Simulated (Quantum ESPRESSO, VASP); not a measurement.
This is a calculation of IrSe2 for VASP 6.6.1. The cell comes from a database or a generator and needn't be the stable form of this composition.

INCAR

```
PREC = Accurate ; ENCUT = 520
EDIFF = 1E-7 ; ISMEAR = -1
SIGMA = 0.05 ; LREAL = F
LASPH = T ; NELM = 100
ALGO = Normal ; ISIF = 2
LWAVE = F ; LCHARG = F
GGA = PE ; NBANDS = 18
```

The input KPOINTS:

```
regular mesh
0
Gamma
  8 8 6
```

File POSCAR:

```
IrSe2
1.0
    4.1358478700      0.0000000000      0.0000000000
   -2.0679239300      3.5817493200      0.0000000000
    0.0000000000      0.0000000000      4.5182044400
Ir Se
1 2
Direct
    0.0000000000      0.0000000000      0.0000000000
    0.3333333300      0.6666666700      0.0000000000
    0.6666666700      0.3333333300      0.0000000000
```

Potentials or basis: VASP PAW PBE potentials, release 64 (Ir, Se).

Launch:

```console
$ cat potpaw_PBE.64/Ir/POTCAR potpaw_PBE.64/Se/POTCAR > POTCAR
$ mpirun -np 1 vasp_std > vasp.out
```

Task: What does the same run look like in Quantum ESPRESSO 7.5? Potentials or basis there: SSSP 1.3 efficiency PBE, cutoff 748 eV.

Result: As run (cutoffs and basis follow the program's own potentials, and thresholds, step limits or extra output files can differ):

Contents of pw.in:

```
&CONTROL
  calculation = 'scf'
  prefix = 'pwscf'
  outdir = './tmp'
  pseudo_dir = './pseudo'
  tprnfor = .true.
  tstress = .true.
  disk_io = 'low'
/
&SYSTEM
  ibrav = 0
  nat = 3
  ntyp = 2
  ecutwfc = 55
  ecutrho = 440
  nbnd = 21
  occupations = 'smearing'
  smearing = 'fd'
  degauss = 0.00367493
/
&ELECTRONS
  conv_thr = 6d-10
  electron_maxstep = 120
  mixing_beta = 0.5
/
ATOMIC_SPECIES
Ir   192.2170 Ir_pbe_v1.2.uspp.F.UPF
Se    78.9710 Se_pbe_v1.uspp.F.UPF
CELL_PARAMETERS angstrom
   4.1358478700    0.0000000000    0.0000000000
  -2.0679239300    3.5817493200    0.0000000000
   0.0000000000    0.0000000000    4.5182044400
ATOMIC_POSITIONS crystal
Ir     0.0000000000    0.0000000000    0.0000000000
Se     0.3333333300    0.6666666700    0.0000000000
Se     0.6666666700    0.3333333300    0.0000000000
K_POINTS automatic
8 8 6 0 0 0
```

The input pp_density.in:

```
&INPUTPP
  prefix = 'pwscf'
  outdir = './tmp'
  filplot = 'density.dat'
  plot_num = 0
/
&PLOT
  nfile = 1
  filepp(1) = 'density.dat'
  iflag = 3
  output_format = 6
  fileout = 'density.cube'
/
```

File pp_potential.in:

```
&INPUTPP
  prefix = 'pwscf'
  outdir = './tmp'
  filplot = 'potential.dat'
  plot_num = 11
/
&PLOT
  nfile = 1
  filepp(1) = 'potential.dat'
  iflag = 3
  output_format = 6
  fileout = 'potential.cube'
/
```

Potentials or basis: SSSP 1.3 efficiency PBE.

The run is started by

```console
$ OMP_NUM_THREADS=1 pw.x -in pw.in > pw.out
$ OMP_NUM_THREADS=1 pp.x -in pp_density.in > pp_density.out
$ OMP_NUM_THREADS=1 pp.x -in pp_potential.in > pp_potential.out
```

Both were run:

|  | VASP | Quantum ESPRESSO |
| --- | --- | --- |
| Pressure | 37.6 GPa | 36.4 GPa |

The potentials hold 21 and 27 valence electrons a cell.

The cell lies far from this level's equilibrium.

Pressure is positive in compression.

Wall times: PBE single point in Quantum ESPRESSO, 42 s on one thread. They ran on Intel Xeon 6975P-C (Granite Rapids). The hosts were shared with other jobs.
